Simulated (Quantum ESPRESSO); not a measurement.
# N on fcc sites of Co(0001), stepped through the coverage, part 4 of 10

Aim: how the results for N on fcc sites of Co(0001) change with the coverage.

Quantum ESPRESSO 7.5; plane-wave DFT, PBE, GBRV ultrasoft pseudopotentials.

So far. Step 2 (Relaxing cell and ions of the reference):  The last row is no step: it is a fresh SCF in the final cell with a new plane-wave basis, +2 meV from the row before. Step 5 (Relaxing the ions, 0 ML): The relaxation lowers the energy by 3 meV an atom. On the free atoms the largest force ends at 0.002 eV/Å.

**6. Ground state, 0 ML**

A run under open boundaries on these atoms gives the vacuum levels.

Input file m0.esm.in:

```
&control
  prefix = 'm0.esm'
  outdir = './out'
  pseudo_dir = './pseudo'
  calculation = 'scf'
  tprnfor = .true.
/
&system
  ibrav = 0
  nat = 3
  ntyp = 1
  ecutwfc = 40
  ecutrho = 200
  occupations = 'smearing'
  smearing = 'mv'
  degauss = 0.02
  assume_isolated = 'esm'
  esm_bc = 'bc1'
  nspin = 2
  starting_magnetization(1) = 0.28
/
&electrons
  conv_thr = 1e-07
  mixing_beta = 0.25
  electron_maxstep = 160
  mixing_mode = 'local-TF'
  mixing_ndim = 12
/
ATOMIC_SPECIES
  Co  58.9332  co_pbe_v1.2.uspp.F.UPF
CELL_PARAMETERS angstrom
  2.49074849200000 0.00000000000000 0.00000000000000
  1.24537424600000 2.15705146850978 0.00000000000000
  0.00000000000000 0.00000000000000 17.89833363582976
ATOMIC_POSITIONS crystal
  Co  0.000000000000 0.000000000000 -0.110708295500
  Co  0.666666666700 0.666666666700 0.000000000000
  Co  0.000000000000 0.000000000000 0.110708295500
K_POINTS automatic
  10 10 1 0 0 0
```

Launch:

```sh
OMP_NUM_THREADS=1 mpirun -n 8 pw.x -nk 4 -in m0.esm.in > m0.esm.out
```

What it wrote:

```text
[banner, memory and clock lines left out]
Program PWSCF v.7.5 starts
[citation notice left out]

[...]
Message from routine setup:
[...]
bravais-lattice index     =            0
     lattice parameter (alat)  =       4.7068  a.u.
     unit-cell volume          =     648.9326 (a.u.)^3
     number of atoms/cell      =            3
     number of atomic types    =            1
     number of electrons       =        51.00
     number of Kohn-Sham states=           31
     kinetic-energy cutoff     =      40.0000  Ry
     charge density cutoff     =     200.0000  Ry
     scf convergence threshold =      1.0E-07
     mixing beta               =       0.2500
     number of iterations used =           12  local-TF  mixing
     Exchange-correlation= SLA  PW   PBE  PBE
                           (   1   4   3   4   0   0   0)

     Effective Screening Medium Method
     Boundary Conditions: Vacuum-Slab-Vacuum
     total charge in unit cell        =   0.0000
     grid points for fit at edges     =        4

[...]
PseudoPot. # 1 for Co read from file:
     ./pseudo/co_pbe_v1.2.uspp.F.UPF
     Pseudo is Ultrasoft + core correction, Zval = 17.0
     Generated by new atomic code, or converted to UPF format
     Using radial grid of  863 points,  6 beta functions with:
                l(1) =   0
                l(2) =   0
                l(3) =   1
                l(4) =   1
                l(5) =   2
                l(6) =   2
     Q(r) pseudized with  8 coefficients,  rinner =    1.200   1.200   1.200
                                                       1.200   1.200

     atomic species   valence    mass     pseudopotential
     Co               17.00    58.93320     Co( 1.00)

     Starting magnetic structure
     atomic species   magnetization
     Co              0.280

     12 Sym. Ops. (no inversion) found

[...]
number of k points=    14  Marzari-Vanderbilt smearing, width (Ry)=  0.0200
[...]
Dense  grid:    31041 G-vectors     FFT dimensions: (  24,  24, 160)

     Smooth grid:    22289 G-vectors     FFT dimensions: (  20,  20, 144)

     Check: negative core charge=   -0.000028
     Generating pointlists ...
     new r_m :   0.4055 (alat units)  1.9085 (a.u.) for type    1

     Initial potential from superposition of free atoms

     starting charge      48.0000, renormalised to      51.0000

     negative rho (up, down):  3.772E-05 2.122E-05
     Starting wfcs are   39 randomized atomic wfcs

     per-process dynamical memory:    24.0 Mb

     Self-consistent Calculation

     iteration #  1     ecut=    40.00 Ry     beta= 0.25
     Davidson diagonalization with overlap
     ethr =  1.00E-02,  avg # of iterations =  4.8

     negative rho (up, down):  2.172E-02 1.781E-02

     total energy              =    -896.09745175 Ry
     estimated scf accuracy    <      27.68426831 Ry

     total magnetization       =     5.94 Bohr mag/cell
     absolute magnetization    =     6.52 Bohr mag/cell

     iteration #  2     ecut=    40.00 Ry     beta= 0.25
[...]
negative rho (up, down):  5.839E-02 5.383E-02

[...]
total energy              =    -891.30703799 Ry
     estimated scf accuracy    <      12.72102419 Ry

     total magnetization       =     7.70 Bohr mag/cell
     absolute magnetization    =     7.96 Bohr mag/cell

     iteration #  3     ecut=    40.00 Ry     beta= 0.25
[...]
negative rho (up, down):  4.930E-02 4.595E-02

[...]
total energy              =    -895.11197883 Ry
     estimated scf accuracy    <       3.78788741 Ry

     total magnetization       =     4.87 Bohr mag/cell
     absolute magnetization    =     5.07 Bohr mag/cell

     iteration #  4     ecut=    40.00 Ry     beta= 0.25
[...]
negative rho (up, down):  4.526E-02 4.261E-02

[...]
total energy              =    -895.17795644 Ry
     estimated scf accuracy    <       1.11226645 Ry

     total magnetization       =     5.33 Bohr mag/cell
     absolute magnetization    =     5.81 Bohr mag/cell

     iteration #  5     ecut=    40.00 Ry     beta= 0.25
[...]
negative rho (up, down):  3.807E-02 3.726E-02

[...]
total energy              =    -895.23617008 Ry
     estimated scf accuracy    <       0.36721187 Ry

     total magnetization       =     5.64 Bohr mag/cell
     absolute magnetization    =     6.18 Bohr mag/cell

     iteration #  6     ecut=    40.00 Ry     beta= 0.25
[...]
negative rho (up, down):  3.498E-02 3.471E-02

[...]
total energy              =    -895.33525075 Ry
     estimated scf accuracy    <       0.07388540 Ry

     total magnetization       =     5.66 Bohr mag/cell
     absolute magnetization    =     6.29 Bohr mag/cell

[...]
iteration # 23     ecut=    40.00 Ry     beta= 0.25
[...]
negative rho (up, down):  2.976E-05 2.470E-05

[...]
total energy              =    -895.36038322 Ry
     estimated scf accuracy    <       0.00000032 Ry

     total magnetization       =     5.16 Bohr mag/cell
     absolute magnetization    =     5.75 Bohr mag/cell

     iteration # 24     ecut=    40.00 Ry     beta= 0.25
[...]
negative rho (up, down):  1.262E-05 7.734E-06

[...]
total energy              =    -895.36043262 Ry
     estimated scf accuracy    <       0.00000111 Ry

     total magnetization       =     5.16 Bohr mag/cell
     absolute magnetization    =     5.75 Bohr mag/cell

     iteration # 25     ecut=    40.00 Ry     beta= 0.25
[...]
negative rho (up, down):  1.080E-05 6.483E-06

[...]
total energy              =    -895.36043803 Ry
     estimated scf accuracy    <       0.00000033 Ry

     total magnetization       =     5.16 Bohr mag/cell
     absolute magnetization    =     5.75 Bohr mag/cell

     iteration # 26     ecut=    40.00 Ry     beta= 0.25
[...]
negative rho (up, down):  1.220E-05 7.530E-06

     Magnetic moment per site  (integrated on atomic sphere of radius R)
     atom   1 (R=0.405)  charge= 15.4411  magn=  1.8161
     atom   2 (R=0.405)  charge= 15.5373  magn=  1.7781
     atom   3 (R=0.405)  charge= 15.4411  magn=  1.8161

[...]
End of self-consistent calculation

 ------ SPIN UP ------------

          k = 0.0000 0.0000 0.0000 (  2817 PWs)   bands (ev):

  -101.3405-101.1968-101.1930 -64.7114 -64.5180 -64.4325 -64.4284 -64.4284
   -64.2724 -64.2724 -64.2699 -64.2699 -13.4058 -11.3919 -10.3565  -7.9199
    -7.8640  -7.8055  -7.8055  -7.6490  -7.6490  -7.4107  -7.4107  -6.8200
    -6.8200  -6.2761  -6.2761  -6.2390  -6.0217  -6.0217  -4.7782

          k = 0.0000 0.1155 0.0000 (  2787 PWs)   bands (ev):

  -101.3369-101.1935-101.1900 -64.7042 -64.5223 -64.4439 -64.4358 -64.4343
   -64.2930 -64.2925 -64.2779 -64.2750 -13.0659 -11.0776 -10.1101  -8.0988
    -8.0015  -7.8362  -7.6587  -7.6516  -7.5448  -7.4730  -7.2639  -6.9687
    -6.8575  -6.8023  -6.4046  -6.2975  -5.9988  -5.4559  -3.8691

[...]
the Fermi energy is    -4.9559 ev

!    total energy              =    -895.36043386 Ry
     estimated scf accuracy    <       0.00000005 Ry
     smearing contrib. (-TS)   =      -0.00038948 Ry
     internal energy E=F+TS    =    -895.36004438 Ry

     The total energy is F=E-TS. E is the sum of the following terms:
     one-electron contribution =    5654.03268051 Ry
     hartree contribution      =   -2837.98032161 Ry
     xc contribution           =     -97.92790088 Ry
     ewald contribution        =   -3613.48450241 Ry

     total magnetization       =     5.16 Bohr mag/cell
     absolute magnetization    =     5.75 Bohr mag/cell

     convergence has been achieved in  26 iterations

     negative rho (up, down):  1.220E-05 7.530E-06

     Forces acting on atoms (cartesian axes, Ry/au):

     atom    1 type  1   force =     0.00000000    0.00000000   -0.00052431
     atom    2 type  1   force =     0.00000000    0.00000000    0.00000000
     atom    3 type  1   force =     0.00000000    0.00000000    0.00052431

     Total force =     0.000741     Total SCF correction =     0.001745
     SCF correction compared to forces is large: reduce conv_thr to get better values

[...]
```

It took 31 s on 8 MPI ranks of Arm Neoverse N1, shared host; peak memory 0.58 GiB; 4.1 min of CPU time.

Numbers from this step:

| Quantity | Value |
| --- | --- |
| Fermi energy | -4.956 eV |
| vacuum line at the lower end of the cell, over the Fermi level | 4.956 eV |
| vacuum line at the upper end of the cell, over the Fermi level | 4.956 eV |

Electrostatic potential energy of an electron; zero at the Fermi level. Potential energy, planar mean against z:

| z (Å) | potential energy, planar mean (eV) |
| --- | --- |
| -8.5 | 4.96 |
| -8.0 | 4.96 |
| -7.5 | 4.96 |
| -7.0 | 4.96 |
| -6.5 | 4.96 |
| -6.0 | 4.95 |
| -5.5 | 4.95 |
| -5.0 | 4.93 |
| -4.5 | 4.87 |
| -4.0 | 4.65 |
| -3.5 | 3.88 |
| -3.0 | 1.22 |
| -2.5 | -9.47 |
| -2.0 | -27.0 |
| -1.5 | -11.2 |
| -1.0 | -1.31 |
| -0.5 | -10.6 |
| 0.0 | -27.2 |
| 0.5 | -10.6 |
| 1.0 | -1.31 |
| 1.5 | -11.2 |
| 2.0 | -27.0 |
| 2.5 | -9.47 |
| 3.0 | 1.22 |
| 3.5 | 3.88 |
| 4.0 | 4.65 |
| 4.5 | 4.87 |
| 5.0 | 4.93 |
| 5.5 | 4.95 |
| 6.0 | 4.95 |
| 6.5 | 4.96 |
| 7.0 | 4.96 |
| 7.5 | 4.96 |
| 8.0 | 4.96 |
| 8.5 | 4.96 |

The vacuum levels are read from the outermost 0.7 Å of the cell on either side.

Inside the slab this potential holds the local part of the pseudopotentials, which can be repulsive at the nuclei; only its value in the vacuum has a meaning of its own.

(Continued in part 5 of 10.)

[Logs are printed without paths, hosts, clocks, repeated set-up lines and the standing remarks that a program may print on its own settings, such as how far it seeks lower states.]

[Hosts, paths, dates, database ids (printed as entryN), source tags and the programs' standing remarks are cut or masked in the printed files.]

[Maps of the electrostatic potential energy from the unnamed code leave out the sawtooth potential of an applied field or a dipole correction, so their vacuum need not be flat; planar profiles and work functions include it.]
